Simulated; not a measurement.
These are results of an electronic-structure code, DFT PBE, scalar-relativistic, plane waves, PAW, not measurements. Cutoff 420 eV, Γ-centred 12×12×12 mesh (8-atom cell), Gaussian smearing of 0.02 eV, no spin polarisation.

Formation energies are uncorrected and refer to the elements' standard structures at the same level. The references include grey tin.

Question: Give a relaxed trial structure of a trigonal semiconductor with formula SnGe3Te4, with a gap near 0.5 eV, a formation energy near −0.13 eV/atom and a density near 5.99 g/cm³, in a cell of 8 atoms. Its symmetry should be R3m (No. 160).

Answer: SnGe3Te4, space group R3m (No. 160). Around Sn lie 3 Te at 3.02 Å and 3 Te at 3.41 Å; around Ge on its first site lie 3 Te at 2.88 Å and 3 Te at 3.24 Å; Ge on its second site is surrounded by 3 Te at 2.88 Å and 3 Te at 3.24 Å; Te on its first site is surrounded by 3 Ge at 2.88 Å and 3 Ge at 3.24 Å; 4 more sites not described.

```cif
data_structure
_symmetry_space_group_name_H-M 'R3m:H'
_symmetry_Int_Tables_number 160
_cell_length_a 4.2934
_cell_length_b 4.2934
_cell_length_c 44.1278
_cell_angle_alpha 90.000
_cell_angle_beta 90.000
_cell_angle_gamma 120.000
_cell_volume 704.43
loop_
_atom_site_label
_atom_site_type_symbol
_atom_site_symmetry_multiplicity
_atom_site_Wyckoff_symbol
_atom_site_fract_x
_atom_site_fract_y
_atom_site_fract_z
_atom_site_occupancy
Sn1 Sn 3 a 0.00000 0.00000 0.00060 1
Ge1 Ge 3 a 0.33333 0.66667 0.16717 1
Ge2 Ge 3 a 0.00000 0.00000 0.24762 1
Ge3 Ge 3 a 0.66667 0.33333 0.08662 1
Te1 Te 3 a 0.66667 0.33333 0.20038 1
Te2 Te 3 a 0.33333 0.66667 0.28080 1
Te3 Te 3 a 0.00000 0.00000 0.11979 1
Te4 Te 3 a 0.33333 0.66667 0.03969 1
```

- Volume per atom: 29.35 Å³
- Density: 5.99 g/cm³
- Formation energy: −0.132 eV/atom
- Gap on the 12×12×12 mesh of the 8-atom cell: 0.53 eV

It was reached by relaxing an invented guess, and it needn't be the stable form of this composition. Other answers may fit too; this one was computed.

These runs have no spin–orbit coupling, which can matter for Te. Kohn–Sham gaps at this level usually fall short of measured ones. The missing spin–orbit coupling can work the other way here. The reference form of Te is held partly by dispersion forces, which this level lacks. A structure relaxed within its symmetry needn't be a true minimum.

Run times: of two of the runs behind this (PBE cell relaxation; inputs of 8 atoms), the shorter took 7.9 min of wall time and the longer 12 min, on 1 to 4 threads of Intel Xeon at 2.5 GHz (Skylake/Cascade Lake). Launch command of the longer: `dft run input.yaml --threads 4 --pin off --max-ram 10240MiB --backend cpu --events-out ev --progress --plain --runs-dir out`. The hosts were shared, so the times are rough. The program was a development build.
